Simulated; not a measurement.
Bi2Te2Se in the tetradymite structure, relaxed with r2SCAN+rVV10. The symmetry is R-3m (No. 166, trigonal); conventional cell a = 4.303 Å, c = 30.820 Å, 32.95 Å³ an atom. Around Bi lie 3 Te at 3.04 Å and 3 Se at 3.10 Å; around Te lie 3 Bi at 3.04 Å; around Se lie 6 Bi at 3.10 Å.

```
Bi Te Se
1.0
     2.15165    1.24226   10.27324
    -2.15165    1.24226   10.27324
     0.00000   -2.48451   10.27324
Bi Te Se
2 2 1
Direct
  0.39324 0.39324 0.39324
  0.60676 0.60676 0.60676
  0.21644 0.21644 0.21644
  0.78356 0.78356 0.78356
  0.00000 0.00000 0.00000
```

3 runs of the program on this cell differ in the functional (and in the settings that go with it). Levels are in eV from each run's valence top; v1 is the last filled band, c1 the first empty one.

Run A, mean stress -2.0 GPa (compression positive):
```tsv
point	v2	v1	c1	c2
Γ	-0.77	0.00	0.18	1.12
T	-0.95	-0.64	0.75	1.37
H₂	-0.94	-0.69	1.35	2.02
```

Run B, mean stress 0.0 GPa (compression positive):
```tsv
point	v2	v1	c1	c2
Γ	-0.97	0.00	0.67	1.51
T	-1.17	-0.59	1.14	1.78
H₂	-1.11	-0.81	1.84	2.55
```

Run C, mean stress +1.7 GPa (compression positive):
```tsv
point	v2	v1	c1	c2
Γ	-0.80	0.00	0.28	1.15
T	-0.98	-0.60	0.80	1.40
H₂	-0.95	-0.70	1.42	2.08
```

Problem. Match the runs to LDA, PBE, HSE06.

Solution. A is LDA, B is HSE06, C is PBE. In order of the gap: LDA 0.18, PBE 0.28, HSE06 0.67 eV.

Spin-unpolarised throughout; all numbers are computed.

Spin-orbit coupling is left out; in compounds of Pb, Bi, Tl or Hg it can lower a gap by up to about 1 eV, split its edges or invert the bands.

The stress of a hybrid is loosely converged in these runs.

Run times: 5 timed runs behind this (inputs of 5 atoms) took 9.8 s to 2.1 min of wall time each (median 38 s), on 2 threads of AMD EPYC 7R13 (Zen 3), plus one NVIDIA H100 GPU for one of the runs. Of these: LDA single point, 9.8 s on 2 threads; PBE band structure, 13 s on 2 threads; r2SCAN+rVV10 relaxation, 87 s on 2 threads; HSE06 single point, 2.1 min on one NVIDIA H100 GPU, with 2 threads. Each time covers all that its run computed. The hosts were shared, and the program was a development build.
